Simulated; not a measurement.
Runs of the program on PtS. It takes space group P-6m2 (No. 187, hexagonal). The conventional cell has a = 3.529 Å, b = 3.529 Å, c = 3.444 Å, α = 90.00°, β = 90.00°, γ = 120.00°. Pt (site symmetry -6m2) has 6 S at 2.67 Å as nearest neighbours. S (site symmetry -6m2) has 6 Pt at 2.67 Å as nearest neighbours. The cell comes from a database or a generator and needn't be the stable form of this composition.

```tsv
task	level	cell	cutoff (eV)	screening (1/Å)	share of exact exchange	gap on the mesh (eV)	pressure (GPa)	relaxed volume (Å³/atom)
relaxation of cell and atoms	HSE06	relaxed	420	-	-	none	0.0	(a)
single point	PBEsol0	as given	420	-	-	none	-19.8	-
single point	HF	as given	420	-	-	none	-8.8	-
single point	HSE06 form with a typed share of exact exchange	as given	420	0.2	0.4	none	-18.3	-
relaxation of cell and atoms	PBEsol0	relaxed	420	-	-	none	0.0	15.78
single point	HSE06 form with a typed share of exact exchange	as given	420	0.2	0.3	none	-16.8	-
relaxation of cell and atoms	PBE0	relaxed	420	-	-	none	0.0	(b)
single point	r2SCAN0	as given	500	-	-	none	-17.0	-
```

Alike in all rows: potentials or basis built-in PAW; no spin polarisation; k mesh 5 × 5 × 4; smearing fermi-dirac 0.05 eV; the mesh is coarse, so values aren't converged.

Estimate the missing entries.

(a) 16.24; (b) 16.23.

Caveats: all runs use coarse meshes; the PAW data sets come from PBE, with cores solved anew for the run's functional, which leaves a small shift of forces and pressure; the thresholds are loose for stress (some runs); the plane-wave basis is chosen anew once the cell has moved, so the energies of steps on either side of that aren't comparable (some runs); so large a pressure means that the cell lies far from this level's equilibrium, or that cutoff or potentials fall short (some runs); the volume moved by over 15 % (some runs).

A k mesh can miss the band edges, and the runs leave out spin-orbit coupling on Pt.

A gap of «none» marks a metal or a gap under the smearing width.

Run times: 8 timed runs behind this (inputs of 2 atoms) took 16 s to 1.7 min of wall time each (median 20 s), on 2 threads of AMD EPYC 7R13 (Zen 3) or Intel Xeon Platinum 8375C (Ice Lake), plus one NVIDIA H100 GPU for 6 of the runs. Of these: PBEsol0 single point, 16 s on one NVIDIA H100 GPU, with 2 threads; r2SCAN0 single point, 21 s on one NVIDIA H100 GPU, with 2 threads; HSE06 cell relaxation, 33 s on one NVIDIA H100 GPU, with 2 threads; PBE0 cell relaxation, 1.7 min on one NVIDIA H100 GPU, with 2 threads. Each time covers all that its run computed. The hosts were shared, so the times are rough. The program was a development build.
